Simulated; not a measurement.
Theory: DFT PBE, scalar-relativistic, plane waves, PAW. All cells share a 420 eV cutoff and Γ-centred k meshes spaced at most about 0.3 Å⁻¹ (2π included). No spin polarisation in the final relaxations.

All energies are static (0 K, no zero-point motion).

Two forms of AlH₂F were relaxed alike.

1.

```yaml
crystal:
  lattice:
    - [3.16543, 0.00000, 0.00000]
    - [0.00000, 3.16543, 0.00000]
    - [0.00000, 0.00000, 3.92395]
  atoms:
    - { symbol: Al, position: [0.00000, 0.00000, 0.00000] }
    - { symbol: H, position: [0.50000, 0.00000, 0.00000] }
    - { symbol: H, position: [0.00000, 0.50000, 0.00000] }
    - { symbol: F, position: [0.50000, 0.50000, 0.50000] }
```

2.

```yaml
crystal:
  lattice:
    - [1.83384, -5.16725, 0.00000]
    - [1.83384, 5.16725, 0.00000]
    - [0.00000, 0.00000, 2.63040]
  atoms:
    - { symbol: Al, position: [0.00000, 0.00000, 0.00000] }
    - { symbol: H, position: [0.88702, 0.11298, 0.50000] }
    - { symbol: H, position: [0.11298, 0.88702, 0.50000] }
    - { symbol: F, position: [0.50000, 0.50000, 0.00000] }
```

**Question.** Which would you expect to be lower, and how large is the difference?

**Answer.** Cell 2 is lower, by 0.70 eV/atom. Cell 1 has space group P4/mmm (No. 123), 9.8 Å³/atom and a gap of 0.50 eV on its mesh; cell 2 has space group Cmmm (No. 65), 12.5 Å³/atom and a gap of 2.93 eV. Counting F or H atoms around Al (for each partner element, those within 1.25 times its shortest distance or 1.15 times the sum of covalent radii, where it is the nearest in units of that sum or under 1.3), cell 1 has Al 4 and cell 2 has Al 6. In cell 1, Al is surrounded by 4 H at 1.58 Å; H is surrounded by 2 Al at 1.58 Å, 4 H at 2.24 Å and 4 F at 2.52 Å; around F lie 8 H at 2.52 Å (long contacts). In cell 2, Al is surrounded by 4 H at 1.76 Å and 2 F at 1.83 Å; around H lie 2 Al at 1.76 Å; F is surrounded by 2 Al at 1.83 Å. Both come from invented guesses.

Weakly bound directions are ill-defined at this level, which has no dispersion term (P4/mmm, Cmmm), and this can change margins and order among such cells. Kohn–Sham gaps at this level usually fall short of measured ones. With hydrogen, zero-point motion can shift such differences by 10 meV/atom or more. Cells relaxed within their symmetry can be saddle points.

Of two of the runs behind this (PBE cell relaxation; inputs of 4 atoms), the shorter took 8.4 s of wall time and the longer 17 s, on one thread of Intel Xeon Platinum 8259CL (Skylake/Cascade Lake). Launch command: `dft run input.yaml --threads 1 --pin off --max-ram 2560MiB --backend cpu --events-out ev --progress --plain --runs-dir out`. The hosts were shared with other jobs. The program was a development build.
